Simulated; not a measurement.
A generator proposed this cell of TaAl₃N₄.

```cif
data_structure
_symmetry_space_group_name_H-M 'P 1'
_symmetry_Int_Tables_number 1
_cell_length_a 5.7735
_cell_length_b 5.7735
_cell_length_c 5.7735
_cell_angle_alpha 131.810
_cell_angle_beta 131.810
_cell_angle_gamma 70.529
_cell_volume 104.76
loop_
_atom_site_label
_atom_site_type_symbol
_atom_site_fract_x
_atom_site_fract_y
_atom_site_fract_z
_atom_site_occupancy
Ta1 Ta 0.00000 0.00000 0.00000 1
Al1 Al 0.50000 0.50000 0.00000 1
Al2 Al 0.25000 0.75000 0.50000 1
Al3 Al 0.75000 0.25000 0.50000 1
N1 N 0.75000 0.75000 0.00000 1
N2 N 0.25000 0.25000 0.00000 1
N3 N 0.50000 0.00000 0.50000 1
N4 N 0.00000 0.50000 0.50000 1
```

Method: DFT PBE, scalar-relativistic, plane waves, PAW. Cutoff 420 eV; k points 6×6×6 on the computed 8-atom cell (Γ-centred); Gaussian smearing, width 0.10 eV; no spin polarisation.

Energies over the elements count from the elements' standard structures at the same level (N₂ as a molecule), with no fitted energy shifts.

Q: How far from equilibrium is it?

A: The pressure is -38.8 GPa (the mean over three directions, positive in compression), the largest force is 0.02 eV/Å, and the energy is −0.18 eV/atom against the elements. The shortest distance is 2.36 Å.

Q: Is it a good guess?

A: A rough one: relaxing gains about 0.66 eV/atom (the start's value is from the coarse mesh, so the gain is rough) in 14 ionic steps and ends at −0.84 eV/atom on the finer mesh. The symmetry stays I4/mmm (No. 139). The volume per atom shrinks by 29.1 %, from 13.1 to 9.3 Å³. The shortest distance goes from 2.36 Å (Al–N and Ta–N) to 1.97 Å (Al–N). Conventional cell: a = 4.201 Å, c = 8.422 Å. Ta is surrounded by 4 N at 2.10 Å, 2 N at 2.24 Å and 12 Al at 2.97 Å; around Al on a site of symmetry 4/mmm lie 2 N at 1.97 Å, 4 N at 2.10 Å, 4 Ta at 2.97 Å and 8 Al at 2.97 Å; N on a site of symmetry 4mm has 1 Al at 1.97 Å, 4 Al at 2.10 Å and 1 Ta at 2.24 Å; 2 more sites not described.

The last run used a 12×12×12 mesh for its 8-atom cell and Gaussian smearing of 0.10 eV. These runs have no spin–orbit coupling, which can matter for Ta. The relaxation can't lower the symmetry of the start, and the grade says only how near the guess is to its own end. Symmetry constrained the relaxation, so the result can be a saddle point. Another cell of TaAl3N4 relaxed alike, in P-3m1, lies 133 meV/atom lower, so this cell isn't the stable form at this level.

Wall times with 8 atoms in the input, where recorded: PBE single point (3 runs), 3.3 to 15 s each; PBE cell relaxation (3 runs), 30 to 55 s each. They ran on one thread of Intel Xeon 6975P-C (Granite Rapids). Launch command: `dft run input.yaml --threads 1 --pin off --max-ram 2560MiB --backend cpu --events-out ev --progress --plain --runs-dir out`. This isn't a like-for-like benchmark. The hosts were shared with other jobs. The program was a development build.
